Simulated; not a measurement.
The numbers come from plane-wave PAW DFT: r2SCAN, no spin polarisation, 500 eV, 3×3×5 (shifted by 0.5, 0.5, 0.5 steps) k points, fermi-dirac occupations (width 0.1 eV). Nothing was relaxed.

Computed maps in the lattice plane spanned by b (left to right, 6.25 Å, 19 points from zero) and c (bottom to top, 3.61 Å, 11 points from zero), 89° apart, at height 0.526 along a. The fields are smooth PAW ones with compensation charges, not the true ones near nuclei.

Valence density. Digits on a logarithmic scale: 0 up to 0.03 e/Å³, each further digit a factor of 1.6, 9 from 1.3 e/Å³ up:
```
2232210000111121001
2333210000001487211
3333210000002999612
2333210000002999612
2232210001112487212
2222220011222222222
1114883112333322222
1128997112343322222
1128997112333322221
1113772012333221111
1222210001222211011
```

Q: The cell is LiCl. Which atoms lie within 0.2 Å of this plane, and where (fractions of b and c)?

A: Li at (0.75, 0.68), Li at (0.23, 0.24). The whole cell:
```
Li Cl
1.0
    -2.53769    5.04106    2.57804
     2.54841   -2.50294    5.13161
     2.57100    2.53485    0.00466
Li Cl
4 4
Direct
  0.94188 0.98459 0.01883
  0.01873 0.52856 0.44750
  0.52590 0.75057 0.68318
  0.51524 0.23185 0.24053
  0.17717 0.36958 0.91090
  0.24304 0.84505 0.42713
  0.77015 0.13818 0.61119
  0.76405 0.62330 0.11919
```

Origin: a known structure type with other elements, at an estimated volume, so it need not be a known compound. Caveats: atoms or cell far from equilibrium.

Cost: the run behind this (8 atoms in its input) needed 18 s of wall time on one thread (processor not recorded). The program was a development build.
